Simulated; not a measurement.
Input

```yaml
crystal:
  lattice:
    - [-1.6566129298, 1.6566129298, 1.6566129298]
    - [1.6566129298, -1.6566129298, 1.6566129298]
    - [1.6566129298, 1.6566129298, -1.6566129298]
  atoms:
    - { symbol: Al, position: [0.0, 0.0, 0.0] }
hamiltonian:
  xc: lda
  pseudopotentials:
    kind: paw
    paw:
      Al: "pseudopotentials/Al.paw"
basis:
  ecutwfc: 420
  fft_grid_basis: typed
kpoints:
  mp_grid: { grid: [16, 16, 16], shift: [0, 0, 0] }
magnetization:
  spin_polarized: false
scf:
  occupations: { method: fermi_dirac, width: 0.1 }
  lower_state_search: "off"
output:
  stress: true
```

Terminal output

```
Warning: the record states the generating functional pbe (its physics header spells it `PBE`), which answers neither for hamiltonian.xc's functional nor for the lda family's — results may be inconsistent (PPs are generated against a specific XC)
Engine: dft, aarch64-unknown-linux-gnu
Pseudopotentials: kind: paw
Pseudopotential: Al, paw, valence charge 3, recommended cutoff 420 eV (normal) 
Functional definition: SPW92
  exchange = slater_x
  correlation = pw_c
Crystal: 1 atoms, lattice volume = 18.185 Å³
Basis set: ecut = 420 eV, 369 PW (Γ)
Bands: 6, of which v1, the nominal top of the filled ones, is band 2 counted from 1 (1 counted from 0)
Symmetry: 48 space group operations
Space group: Im-3m (ITA 229), of the structure as read, at distance tolerance 2.6e-5 Å
k-points: 145 of 4096
Non-local potential: Al, projectors of the file, l = 0: 2, l = 1: 2, l = 2: 1
PAW form: soft (Blöchl's): semilocal exchange-correlation on the pseudo side does not see the compensation charge
PAW frozen core: Al, regenerated for the run's functional, and the local potential with it (the file was generated under x = pbe(κ = 0.804, μ = 0.2195149727645171), c = pbe(β = 0.06672455060314922))
PAW one-centre angular grid: Al, 110 points (default); XC on 64 Gauss nodes
Initial density: superposition of atomic densities (neutral atoms: chi_scale 0, normalization atom), corrected by the library's trained network
Initial wavefunctions: pseudopotential atomic-orbital guess
Functional: x = slater, c = lda
SCF iter   1: F=—  HF=-512.737654 eV  |F-HF|=—  |Δ(HF+E_count)|=         —  Δρ=2.67e-3  dr2=1.32e-3  ethr=1.77e-3  ⟨swp⟩=4.8  Hψ=7881  notcnv=0
SCF iter   2: F=—  HF=-512.737229 eV  |F-HF|=—  |Δ(HF+E_count)|=   4.25e-4  Δρ=1.18e-3  dr2=2.51e-4  ethr=4.41e-5  ⟨swp⟩=1.0  Hψ=2030  notcnv=0
SCF iter   3: F=—  HF=-512.737136 eV  |F-HF|=—  |Δ(HF+E_count)|=   9.31e-5  Δρ=3.46e-5  dr2=8.62e-8  ethr=8.38e-6  ⟨swp⟩=2.0  Hψ=1045  notcnv=0
SCF iter   4: F=—  HF=-512.737136 eV  |F-HF|=—  |Δ(HF+E_count)|=   2.59e-7  Δρ=3.68e-6  dr2=7.09e-10  ethr=2.87e-9  ⟨swp⟩=1.3  Hψ=895  notcnv=0
iter 5 did not close the SCF: its close was put off for the readings that it lacked (scf_convergence_deferred on its scf_iter line)
SCF iter   5: F=-512.737136 eV  HF=-512.737136 eV  |F-HF|=5.68e-13  |Δ(HF+E_count)|=  7.73e-10  Δρ=1.07e-7  dr2=7.77e-13  ethr=2.36e-11  ⟨swp⟩=2.1  Hψ=1072  notcnv=0
SCF iter   6: F=-512.737136 eV  HF=-512.737136 eV  |F-HF|=1.14e-13  |Δ(HF+E_count)|=  6.82e-13  Δρ=8.62e-9  dr2=5.57e-15  ethr=1.00e-12  ⟨swp⟩=1.0  Hψ=2117  notcnv=0
SCF 1 converged in 6 iterations: F = -512.737136 eV  dr2 = 5.57e-15
SCF converged after 6 iterations
Free energy (F): -512.737136 eV
Harris-Foulkes:  -512.737136 eV  (|F-HF|=1.14e-13)
Internal energy: -512.720655 eV  (E = F + TS)
E sigma→0 (E₀):  -512.728896 eV
Entropy (-TS):   -0.016481 eV (-16.481 meV/atom)
Fermi energy:    6.732083 eV
--- Per-component energies (eV) ---
  E_band       = 7.925025
  E_kinetic    = 21.414700
  E_local      = 7.674572  (includes V_loc(G=0)·N_el)
  E_nonlocal   = 11.045130
  E_hartree    = 0.064182
  E_xc         = -38.702557
  E_vxc        = -28.478466  (∫ρ·V_xc dr)
  E_paw        = -443.098097  (= ΣΔE_a)
  E_vpaw       = -3.859271  (= ΣTr[D̂ρ^β])
  E_aug_tail   = -0.000004  (compensation charges beyond the density's cutoff)
  E_ewald      = -71.174297
  E_core_change = 0.055717  (= ΣΔE_core)
  E_smearing   = -0.016481  (= −TS)
  E_closure    = 0.000000  (closes the sum)
  Σ components = -512.737136   (vs F -512.737136, Δ=0.00e0)
--- Stress (GPa, compression-positive) ---
       -6.538301      -0.000000       0.000000
       -0.000000      -6.538301      -0.000000
       -0.000000      -0.000000      -6.538301
  P = ⅓ Tr σ = -6.5383 GPa (-65.383 kbar)
```

Cost: the run behind this took 0.48 s on 2 threads of Arm Neoverse V2. The host was shared, and the program was a development build.
